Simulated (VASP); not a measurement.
The system is TiRuN2.

```
CELL_PARAMETERS angstrom
1.49886 0.86537 6.01744
-1.49886 0.86537 6.01744
0.00000 -1.73073 6.01744
ATOMIC_POSITIONS crystal
Ti 0.50000 0.50000 0.50000
Ru 0.00000 0.00000 0.00000
N 0.88900 0.88900 0.88900
N 0.11100 0.11100 0.11100
```

The cell was built by a generator and needn't be a form met in nature.

```yaml
Program: VASP 6.6.1
Task: relaxation of cell and atoms
Functional: PBE
Potentials_or_basis: VASP PAW PBE potentials, release 64 (Ti_sv, Ru_pv, N)
Cutoff: 520 eV
k_mesh: 6 × 6 × 6
Occupations: gaussian, width 0.15 eV
Spin: no spin polarisation
```

At the start: pressure -0.2 GPa; volume 11.71 Å³/atom.

Where does the relaxation end?

Over 7 steps the energy falls by 66.7 meV/atom and the volume is 11.62 Å³/atom (-0.8 %); space group R-3m (No. 166, to 0.05 Å).

The path:
| step | energy change (eV) | largest force (eV/Å) | pressure (GPa) | volume (Å³) |
| --- | --- | --- | --- | --- |
| 1 | 0.0000 | 2.6239 | -0.23 | 46.83 |
| 2 | -0.0722 | 2.1021 | 5.83 | 46.68 |
| 3 | -0.2327 | 0.3099 | 1.03 | 46.75 |
| 4 | -0.2329 | 0.2497 | 0.90 | 46.75 |
| 5 | -0.2537 | 0.1429 | -2.20 | 47.15 |
| 6 | -0.2545 | 0.1261 | -2.76 | 47.22 |
| 7 | -0.2667 | 0.0298 | -0.47 | 46.47 |

Final structure:
```
CELL_PARAMETERS angstrom
1.49104 0.86085 6.03376
-1.49104 0.86085 6.03376
0.00000 -1.72170 6.03376
ATOMIC_POSITIONS crystal
Ti 0.50000 0.50000 0.50000
Ru 0.00000 0.00000 0.00000
N 0.89468 0.89468 0.89468
N 0.10532 0.10532 0.10532
```

Caveat: the k mesh is coarse (spacing up to 0.41 Å⁻¹), so the values aren't converged.

The PBE cell relaxation behind this (4 atoms in its input) needed 1.8 min of wall time on one MPI rank of Intel Xeon 6975P-C (Granite Rapids). Launch command: `mpirun -np 1 vasp_std > vasp.out`. The host was shared with other jobs, which can slow a run.
